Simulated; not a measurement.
Theory: DFT PBE, scalar-relativistic, plane waves, PAW. All cells share a 420 eV cutoff and Γ-centred k meshes spaced at most about 0.3 Å⁻¹ (about 0.25 or finer for metals, 2π included). Spin is collinear in cells that carry moments; the others ran without spin or lost their moments.

Each guess is relaxed in cell and atoms at zero pressure, on a coarse mesh first where it starts far from rest and then on a converged one. The steps can't lower the symmetry of the start, but it can rise. Energies are static (0 K, no zero-point motion).

Two unrelaxed guesses for Te₃MoF:

Guess 1. (collinear spin from parallel moments)

```xyz
5
Lattice="4.9701 0.0000 0.0000 0.0000 4.9701 0.0000 0.0000 0.0000 4.9701" Properties=species:S:1:pos:R:3 pbc="T T T"
Te    2.4850    0.0000    2.4850
Te    2.4850    2.4850    0.0000
Te    0.0000    2.4850    2.4850
Mo    2.4850    2.4850    2.4850
F     0.0000    0.0000    0.0000
```

Guess 2. (collinear spin from parallel moments)

```xyz
5
Lattice="5.1550 0.0000 0.0000 0.0000 5.1550 0.0000 0.0000 0.0000 5.1550" Properties=species:S:1:pos:R:3 pbc="T T T"
Te    2.5775    0.0000    2.5775
Te    0.0000    2.5775    2.5775
Te    2.5775    2.5775    0.0000
Mo    0.0000    0.0000    0.0000
F     2.5775    2.5775    2.5775
```

Problem. Do they relax into the same structure? If not, which is lower?

Solution. No. Guess 1 ends lower, by 0.53 eV/atom. Guess 1: Pm-3m at 24.6 Å³/atom → Pm-3m (antiperovskite type) at 28.8 Å³/atom; Guess 2: Pm-3m at 27.4 Å³/atom → Pm-3m (antiperovskite type) at 24.8 Å³/atom. Counting F or Te atoms around Mo (for each partner element, those within 1.25 times its shortest distance or 1.15 times the sum of covalent radii, where it is the nearest in units of that sum or under 1.3; the shortest distance is added where it is long for a bond), the end of guess 1 has Mo 6 and the end of guess 2 has Mo 12 from 3.5 Å. End of guess 1. Conventional cell: a = 5.243 Å. Around Te lie 2 Mo at 2.62 Å, 4 F at 3.71 Å and 8 Te at 3.71 Å; Mo is surrounded by 6 Te at 2.62 Å; F has 12 Te at 3.71 Å (long contacts). End of guess 2. Conventional cell: a = 4.986 Å. Around Te lie 2 F at 2.49 Å, 4 Mo at 3.53 Å and 8 Te at 3.53 Å; Mo is surrounded by 12 Te at 3.53 Å; around F lie 6 Te at 2.49 Å.

Ends held by symmetry can be saddle points. Neither end is the lowest form computed: that has space group P4/mmm (No. 123) and lies 0.40 eV/atom below the better end. Even the lowest of the cells shown lies +0.13 eV/atom against the elements. Spin–orbit coupling, which can matter for Te, is left out. The magnetic state reached may not be the lowest. Some structure types and database cells were kept out of the candidates from the start, so a known form may be missing.
